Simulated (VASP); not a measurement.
# Sn (P6_3/mmc) in VASP: a series of runs

The runs below take Sn through relaxation of cell and atoms, with r2SCAN.

All numbers are computed with VASP 6.6.1; they aren't measurements. Logs are shortened: lines on timing, memory, paths and dates and some standing lists are left out, and cuts for length are marked.

## 1. The crystal as given

Symmetry: P6_3/mmc, No. 194, hexagonal system. The conventional cell has a = 2.758 Å, b = 2.758 Å, c = 4.391 Å, α = 90.00°, β = 90.00°, γ = 120.00°. Sn (site symmetry -6m2) is surrounded by 12 Sn at 2.71 to 2.76 Å.

The cell was built by a generator and needn't be a form met in nature.

## 2. Relaxation of cell and atoms, r2SCAN

INCAR reads:

```
ALGO = Normal
EDIFF = 1E-6
EDIFFG = -0.01
ENCUT = 600
IBRION = 2
ISIF = 3
ISMEAR = 1
LASPH = True
LCHARG = False
LMIXTAU = True
LREAL = False
LWAVE = False
METAGGA = R2SCAN
NELM = 80
NSW = 90
PREC = Accurate
SIGMA = 0.1
```

KPOINTS reads:

```
k-points
0
Gamma
  15 15 8
```

POSCAR reads:

```
Sn
1.0
    2.7575438900      0.0000000000      0.0000000000
   -1.3787719500      2.3881030600      0.0000000000
    0.0000000000      0.0000000000      4.3914227800
Sn
2
Direct
    0.3333333300      0.6666666700      0.2500000000
    0.6666666700      0.3333333300      0.7500000000
```

Potentials or basis: VASP PAW PBE potentials, release 64 (Sn_d).

Command:

```
$ cat potpaw_PBE.64/Sn_d/POTCAR > POTCAR
$ mpirun -np 1 vasp_std > vasp.out
```

OUTCAR:

```text
EDIFF = 1E-6
   EDIFFG = -0.01
   ENCUT = 600
   IBRION = 2
   ISIF = 3
   ISMEAR = 1
   LASPH = True
   LREAL = False
   METAGGA = R2SCAN
   NELM = 80
   NSW = 90
   PREC = Accurate

 ion  position               nearest neighbor table
   1  0.333  0.667  0.250-   2 2.71   2 2.71   2 2.71   2 2.71   2 2.71   2 2.71
   2  0.667  0.333  0.750-   1 2.71   1 2.71   1 2.71   1 2.71   1 2.71   1 2.71

  LATTYP: Found a hexagonal cell.
 ALAT       =     2.7575438900
 C/A-ratio  =     1.5925123788

  Lattice vectors:

 A1 = (   2.7575438900,   0.0000000000,   0.0000000000)
 A2 = (  -1.3787719500,   2.3881030600,   0.0000000000)
 A3 = (   0.0000000000,   0.0000000000,   4.3914227800)

Analysis of symmetry for initial positions (statically):
=====================================================================
 Subroutine PRICEL returns:
 Original cell was already a primitive cell.

 Routine SETGRP: Setting up the symmetry group for a
 hexagonal supercell.

 Subroutine GETGRP returns: Found 24 space group operations
 (whereof 12 operations were pure point group operations)
 out of a pool of 24 trial point group operations.

The static configuration has the point symmetry D_3d.
 The point group associated with its full space group is D_6h.

Analysis of symmetry for dynamics (positions and initial velocities):
=====================================================================
 Subroutine PRICEL returns:
 Original cell was already a primitive cell.

 Routine SETGRP: Setting up the symmetry group for a
 hexagonal supercell.

 Subroutine GETGRP returns: Found 24 space group operations
 (whereof 12 operations were pure point group operations)
 out of a pool of 24 trial point group operations.

The dynamic configuration has the point symmetry D_3d.
 The point group associated with its full space group is D_6h.

 Subroutine INISYM returns: Found 24 space group operations
 (whereof 12 operations are pure point group operations),
 and found     1 'primitive' translations

----------------------------------------------------------------------------------------

                                     Primitive cell

  volume of cell :      28.9188

  direct lattice vectors                    reciprocal lattice vectors
     2.757543890  0.000000000  0.000000000     0.362641553  0.209371199  0.000000000
    -1.378771950  2.388103060  0.000000000     0.000000000  0.418742397  0.000000000
     0.000000000  0.000000000  4.391422780     0.000000000  0.000000000  0.227716631

  length of vectors
     2.757543890  2.757543892  4.391422780     0.418742397  0.418742397  0.227716631

  position of ions in fractional coordinates (direct lattice)
     0.333333330  0.666666670  0.250000000
     0.666666670  0.333333330  0.750000000

  ion indices of the primitive-cell ions
   primitive index   ion index
                 1           1
                 2           2

----------------------------------------------------------------------------------------

 KPOINTS: k-points

Automatic generation of k-mesh.
 Grid dimensions read from file:
 generate k-points for:   15   15    8

 Generating k-lattice:

  Cartesian coordinates                     Fractional coordinates (reciprocal lattice)
     0.024176104  0.013958080  0.000000000     0.066666667  0.000000000  0.000000000
     0.000000000  0.027916160  0.000000000     0.000000000  0.066666667  0.000000000
     0.000000000  0.000000000  0.028464579     0.000000000  0.000000000  0.125000000

  Length of vectors
     0.027916160  0.027916160  0.028464579

  Shift w.r.t. Gamma in fractional coordinates (k-lattice)
     0.000000000  0.000000000  0.000000000

 Subroutine IBZKPT returns following result:
 ===========================================

 Found    135 irreducible k-points:

 Following reciprocal coordinates:
            Coordinates               Weight
  0.000000  0.000000  0.000000      1.000000
  0.066667 -0.000000  0.000000      6.000000
  0.133333 -0.000000  0.000000      6.000000
  0.200000 -0.000000  0.000000      6.000000
  0.266667 -0.000000  0.000000      6.000000
  0.333333 -0.000000  0.000000      6.000000
[... 16 lines left out ...]
  0.333333  0.200000  0.000000     12.000000
  0.400000  0.200000  0.000000      6.000000
 [... further k-points ...]
   k-points           NKPTS =    135   k-points in BZ     NKDIM =    135   number of bands    NBANDS=     18
   number of dos      NEDOS =    301   number of ions     NIONS =      2
   total plane-waves  NPLWV =  20736
   dimension x,y,z NGX =    24 NGY =   24 NGZ =   36
   dimension x,y,z NGXF=    48 NGYF=   48 NGZF=   72
   ions per type =               2
   NGX,Y,Z   is equivalent  to a cutoff of  14.47, 14.47, 13.63 a.u.
   NGXF,Y,Z  is equivalent  to a cutoff of  28.94, 28.94, 27.26 a.u.
 SYSTEM =  unknown system
   PREC   = accura    normal or accurate (medium, high low for compatibility)
   ISTART =      0    job   : 0-new  1-cont  2-samecut
   ICHARG =      2    charge: 1-file 2-atom 10-const
   ISPIN  =      1    spin polarized calculation?
   LNONCOLLINEAR =      F non collinear calculations
   LSORBIT =      F    spin-orbit coupling
   LASPH  =      T    aspherical Exc in radial PAW
   ENCUT  =  600.0 eV  44.10 Ry    6.64 a.u.   5.51  5.51  8.77*2*pi/ulx,y,z
   NELM   =     80;   NELMIN=  2; NELMDL= -5     # of ELM steps
   EDIFF  = 0.1E-05   stopping-criterion for ELM
   LREAL  =      F    real-space projection
   EDIFFG = -.1E-01   stopping-criterion for IOM
   NSW    =     90    number of steps for IOM
   IBRION =      2    ionic relax: 0-MD 1-quasi-New 2-CG
   NFREE  =      1    steps in history (QN), initial steepest desc. (CG)
   ISIF   =      3    stress and relaxation
   ISYM   =      2    0-nonsym 1-usesym 2-fastsym
   POTIM  = 0.5000    time-step for ionic-motion
   TEBEG  =    0.0;   TEEND  =   0.0 temperature during run
   PSTRESS=    0.0 pullay stress
   NELECT =      28.0000    total number of electrons
   NUPDOWN=      -1.0000    fix difference up-down
   EMIN   =  10.00;   EMAX   =-10.00  energy-range for DOS
   EFERMI =   0.00;   METHOD = LEGACY
   ISMEAR =     1;   SIGMA  =   0.10  broadening in eV -4-tet -1-fermi 0-gaus
   EFERMI_NEDOS =   21; number of points for ismear=-14 and -15
   IALGO  =     38    algorithm
   IMIX   =      4    mixing-type and parameters
     AMIX     =   0.40;   BMIX     =  1.00
     AMIX_MAG =   1.60;   BMIX_MAG =  1.00
  volume/ion in A,a.u.               =      14.46        97.58
  Fermi-wavevector in a.u.,A,eV,Ry     =   1.619573  3.060550 35.688319  2.623017
  Thomas-Fermi vector in A             =   2.713652
   LORBIT       =      0    0 simple, 1 ext, 2 COOP (PROOUT), +10 PAW based schemes
   METAGGA = R2SCAN    functional components
   LHFCALC =     F    Hartree Fock is set to
   AEXX    =    0.0000 exact exchange contribution
   IVDW    =     0    specifies the selected vdW correction
   LEPSILON=     F    determine dielectric tensor
   LRPA    =     F    only Hartree local field effects (RPA)
 conjugate gradient relaxation of ions
 non-spin polarized calculation
 Methfessel and Paxton  Order N= 1 SIGMA  =   0.10
  energy-cutoff  :      600.00
  volume of cell :       28.92
 maximum number of plane-waves:       994
 NGX is ok and might be reduce to    24
   NGX = 11   NGY = 11   NGZ = 17

--------------------------------------- Ionic step        1  -------------------------------------------

 number of electron      27.9999994 magnetization

 Free energy of the ion-electron system (eV)
  ---------------------------------------------------
  ext. energy  EPLUGINS =         0.00000000
  ---------------------------------------------------
  free energy    TOTEN  =       -42.73936384 eV

  energy without entropy =      -42.73935128  energy(sigma->0) =      -42.73935966

 E-fermi :  18.9224     XC(G=0): -15.0873

 val. band max:       18.9158470692   @ k =   0.2000   0.2000   0.5000
 cond. band min:      18.9344545316   @ k =   0.4667   0.0000   0.0000
 fundamental gap:      0.0186074624
 Fermi energy:        18.9223837782

 k-point     1 :       0.0000    0.0000    0.0000
  band No.  band energies     occupation
      1      -5.2837      2.00000
      2      -4.8935      2.00000
      3      -4.8546      2.00000
      4      -4.8546      2.00000
      5      -4.7488      2.00000
      6      -4.7488      2.00000
[... 481 lines left out ...]
      5      -4.6299      2.00000
      6      -4.4825      2.00000
[... 10 lines left out ...]
     17      20.1164     -0.00000
     18      24.2152      0.00000

 [... further k-points ...]

------------------------ aborting loop because EDIFF is reached ----------------------------------------

  FORCE on cell =-STRESS in cart. coord.  units (eV):
  Direction    XX          YY          ZZ          XY          YZ          ZX
  --------------------------------------------------------------------------------------
  -------------------------------------------------------------------------------------
  Total       25.9417189     25.9417189     27.3357352     -0.0000001      0.0000000      0.0000000
  in kB     1437.2376413   1437.2376403   1514.4697106     -0.0000030      0.0000000      0.0000000
  external PRESSURE =    1462.9816641 kB  Pullay stress =       0.0000000 kB
[... 23 lines left out ...]
--------------------------------------- Ionic step        2  -------------------------------------------

 number of electron      27.9999979 magnetization

 E-fermi :   1.1363     XC(G=0):  -7.3653

 val. band max:        1.1352501827   @ k =   0.4000   0.1333   0.0000
 cond. band min:       1.1367532778   @ k =   0.2667   0.2667   0.0000
 fundamental gap:      0.0015030951
 Fermi energy:         1.1363085476

 k-point     1 :       0.0000    0.0000    0.0000
  band No.  band energies     occupation
      1     -21.4475      2.00000
      2     -21.4474      2.00000
      3     -21.4465      2.00000
      4     -21.4448      2.00000
      5     -21.4447      2.00000
      6     -21.4444      2.00000
[... 481 lines left out ...]
      5     -21.4393      2.00000
      6     -21.4389      2.00000
[... 10 lines left out ...]
     17       2.1313     -0.00000
     18       2.1955     -0.00000

 [... further k-points ...]

------------------------ aborting loop because EDIFF is reached ----------------------------------------

  FORCE on cell =-STRESS in cart. coord.  units (eV):
  Direction    XX          YY          ZZ          XY          YZ          ZX
  --------------------------------------------------------------------------------------
  -------------------------------------------------------------------------------------
  Total       -6.3484324     -6.3484324     -6.6814547      0.0000000      0.0000000      0.0000000
  in kB      -80.1946085    -80.1946084    -84.4014099      0.0000003      0.0000000      0.0000000
  external PRESSURE =     -81.5968756 kB  Pullay stress =       0.0000000 kB
[... 53 lines left out ...]
  FREE ENERGIE OF THE ION-ELECTRON SYSTEM (eV)
  ---------------------------------------------------
  free  energy   TOTEN  =       -48.9155522159 eV

  energy  without entropy=      -48.9167180647  energy(sigma->0) =      -48.91594083

[... ionic steps 4 to 8 ...]

--------------------------------------- Ionic step        9  -------------------------------------------

 number of electron      27.9999994 magnetization

------------------------ aborting loop because EDIFF is reached ----------------------------------------
[... 67 lines left out ...]
--------------------------------------- Ionic step       11  -------------------------------------------

 number of electron      27.9999999 magnetization

 Free energy of the ion-electron system (eV)
  ---------------------------------------------------
  ext. energy  EPLUGINS =         0.00000000
  ---------------------------------------------------
  free energy    TOTEN  =       -49.01198536 eV

  energy without entropy =      -49.01074444  energy(sigma->0) =      -49.01157172

 E-fermi :   8.1077     XC(G=0): -11.3159

 val. band max:        8.1049017137   @ k =   0.2000   0.2000   0.2500
 cond. band min:       8.1125717099   @ k =   0.2667  -0.0000   0.2500
 fundamental gap:      0.0076699962
 Fermi energy:         8.1076711040

 k-point     1 :       0.0000    0.0000    0.0000
  band No.  band energies     occupation
      1     -14.1350      2.00000
      2     -14.1256      2.00000
      3     -14.1163      2.00000
      4     -14.1162      2.00000
      5     -14.1060      2.00000
      6     -14.1059      2.00000
[... 481 lines left out ...]
      5     -14.0537      2.00000
      6     -14.0308      2.00000
[... 10 lines left out ...]
     17       9.6389     -0.00000
     18      10.7255      0.00000

 [... further k-points ...]

------------------------ aborting loop because EDIFF is reached ----------------------------------------

  FORCE on cell =-STRESS in cart. coord.  units (eV):
  Direction    XX          YY          ZZ          XY          YZ          ZX
  --------------------------------------------------------------------------------------
  -------------------------------------------------------------------------------------
  Total       -0.0055569     -0.0055569     -0.0074689      0.0000000      0.0000000      0.0000000
  in kB       -0.1648511     -0.1648511     -0.2215724      0.0000000      0.0000000      0.0000000
  external PRESSURE =      -0.1837582 kB  Pullay stress =       0.0000000 kB
[... 17 lines left out ...]
  FREE ENERGIE OF THE ION-ELECTRON SYSTEM (eV)
  ---------------------------------------------------
  free  energy   TOTEN  =       -49.0119853600 eV

  energy  without entropy=      -49.0107444381  energy(sigma->0) =      -49.01157172

 reached required accuracy - stopping structural energy minimisation
```

Run time: 18 min. Hardware: 1 thread of Intel Xeon 6975P-C (Granite Rapids), shared host; peak memory 0.23 GiB.

Results:

| Item | Value |
| --- | --- |
| Free energy | -49.0120 eV |
| Relaxed volume | 27.00 Å³/atom |
| Relaxed cell | a = 3.327 Å, b = 3.327 Å, c = 5.635 Å, α = 90.00°, β = 90.00°, γ = 120.00° |
| Space group after relaxing (to 0.05 Å) | P6_3/mmc (No. 194) |
| Energy gained by relaxing | 3136.3 meV/atom |
| Ionic steps | 11 |
| Pressure after relaxing | 0.0 GPa |
| Band gap on the k mesh | none (metal or under the smearing width) |

The path:
| step | energy change (eV) | largest force (eV/Å) | pressure (GPa) | volume (Å³) |
| --- | --- | --- | --- | --- |
| 1 | 0.0000 | 0.0000 | 146.30 | 28.92 |
| 2 | -2.9630 | 0.0000 | -8.16 | 126.83 |
| 3 | -6.1762 | 0.0000 | -4.20 | 59.53 |
| 4 | -6.2226 | 0.0000 | -2.88 | 57.43 |
| 5 | -6.2547 | 0.0000 | 0.28 | 53.66 |
| 6 | -6.2547 | 0.0000 | -0.30 | 54.27 |
| 7 | -6.2677 | 0.0000 | -0.29 | 54.25 |
| 8 | -6.2724 | 0.0000 | -0.20 | 54.21 |
| 9 | -6.2725 | 0.0000 | -0.19 | 54.20 |
| 10 | -6.2726 | 0.0000 | 0.08 | 53.93 |
| 11 | -6.2726 | 0.0000 | -0.02 | 54.01 |

Final structure:
```
Sn
1.0
     3.32671    0.00000    0.00000
    -1.66335    2.88101    0.00000
     0.00000    0.00000    5.63495
Sn
2
Direct
  0.33333 0.66667 0.25000
  0.66667 0.33333 0.75000
```

Caveat: the volume moved by over 15 % at a fixed basis, so the end points are rough; the PAW data sets were made with another functional, which shifts forces and pressure a little.

## 3. Relaxation of cell and atoms, r2SCAN

This run uses another cell than the first one, of 27.00 Å³/atom, 1.868 times its volume.

INCAR: that of step 2 with these lines changed.

```diff
@@ -1,4 +1,4 @@
 ALGO = Normal
-EDIFF = 1E-6
-EDIFFG = -0.01
+EDIFF = 1E-7
+EDIFFG = -0.005
 ENCUT = 600
```

KPOINTS is that of step 2.

POSCAR reads:

```
Sn                                      
1.0
    3.3267070248     -0.0000000011     -0.0000000000
   -1.6633535194      2.8810127937      0.0000000000
    0.0000000000      0.0000000000      5.6349512977
  Sn            
     2
Direct
     0.3333333300000021    0.6666666699999979    0.2500000000000000
     0.6666666699999979    0.3333333300000021    0.7500000000000000
```

Potentials or basis: VASP PAW PBE potentials, release 64 (Sn_d).

Command:

```
$ cat potpaw_PBE.64/Sn_d/POTCAR > POTCAR
$ mpirun -np 1 vasp_std > vasp.out
```

Run time: 13 min. Hardware: 1 thread of Intel Xeon 6975P-C (Granite Rapids), shared host; peak memory 0.3 GiB.

Results (log left out):

```
Free energy                            : -49.0253 eV
Relaxed volume                         : 27.07 Å³/atom
Relaxed cell                           : a = 3.327 Å, b = 3.327 Å, c = 5.646 Å, α = 90.00°, β = 90.00°, γ = 120.00°
Space group after relaxing (to 0.05 Å) : P6_3/mmc (No. 194)
Energy gained by relaxing              : 0.0 meV/atom
Ionic steps                            : 4
Pressure after relaxing                : 0.0 GPa
Band gap on the k mesh                 : none (metal or under the smearing width)
```

Final structure:
```cif
data_structure
_symmetry_space_group_name_H-M 'P 1'
_symmetry_Int_Tables_number 1
_cell_length_a 3.3273
_cell_length_b 3.3273
_cell_length_c 5.6464
_cell_angle_alpha 90.000
_cell_angle_beta 90.000
_cell_angle_gamma 120.000
_cell_volume 54.14
loop_
_atom_site_label
_atom_site_type_symbol
_atom_site_fract_x
_atom_site_fract_y
_atom_site_fract_z
_atom_site_occupancy
Sn1 Sn 0.33333 0.66667 0.25000 1
Sn2 Sn 0.66667 0.33333 0.75000 1
```

Levels at points of the mesh, in eV from the Fermi level:
```tsv
k point	band 11	band 12	band 13	band 14	band 15	band 16	band 17	band 18
(0.00, 0.00, 0.00)	-11.71	-7.45	-4.97	6.63	6.63	7.60	8.39	8.39
(0.00, 0.00, 0.50)	-10.42	-10.42	0.58	0.58	7.53	7.53	7.53	7.53
```

Caveat: the PAW data sets were made with another functional, which shifts forces and pressure a little.
